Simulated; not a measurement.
# Is this In3GaAs4 stable against decomposition?

Method: DFT PBE, scalar-relativistic, plane waves, PAW. All cells share a 420 eV cutoff and Γ-centred k meshes spaced at most about 0.3 Å⁻¹ (about 0.25 or finer for metals, 2π included). No spin polarisation.

Formation energies are uncorrected and refer to the elements' standard structures at the same level.

All energies are static (0 K, no zero-point motion). The k mesh leaves some 4 meV/atom of noise in the energy of each metallic cell. The reference form of As is held partly by dispersion forces, which this level lacks.

The competitors are the elements and 9 reference phases of this chemical system (from databases or known types, among them Ga3As, GaAs, In2GaAs3, In3As, In3Ga, InAs, InGa, InGa3), relaxed at the same level; other known phases may be missing.

The candidate was reached from: In and Ga ordered on zinc blende sites.

```cif
data_structure
_symmetry_space_group_name_H-M 'P-4m2'
_symmetry_Int_Tables_number 115
_cell_length_a 4.2904
_cell_length_b 4.2904
_cell_length_c 12.2022
_cell_angle_alpha 90.000
_cell_angle_beta 90.000
_cell_angle_gamma 90.000
_cell_volume 224.61
loop_
_atom_site_label
_atom_site_type_symbol
_atom_site_symmetry_multiplicity
_atom_site_Wyckoff_symbol
_atom_site_fract_x
_atom_site_fract_y
_atom_site_fract_z
_atom_site_occupancy
In1 In 2 e 0.00000 0.00000 0.74133 1
In2 In 1 b 0.50000 0.50000 0.00000 1
Ga1 Ga 1 c 0.50000 0.50000 0.50000 1
As1 As 2 g 0.50000 0.00000 0.38869 1
As2 As 2 g 0.00000 0.50000 0.12938 1
```

Problem. Where does it stand against these competitors?

Solution. Not stable. Its formation energy is -0.256 eV/atom. The lowest competing mixture at this composition is this:

```tsv
phase	space group	source	share of atoms	ΔE_f (eV/atom)
GaAs	F-43m (No. 216)	COD	0.2500	-0.352
InAs	F-43m (No. 216)	COD	0.7500	-0.244
```

The mixture lies at -0.271 eV/atom, and the candidate lies 15 meV/atom above it. The candidate matches no cell in the subsets of the Crystallography Open Database and the Materials Project at hand. That margin is within the range where metastable phases are often made. Whether it is a true minimum wasn't tested by phonons.
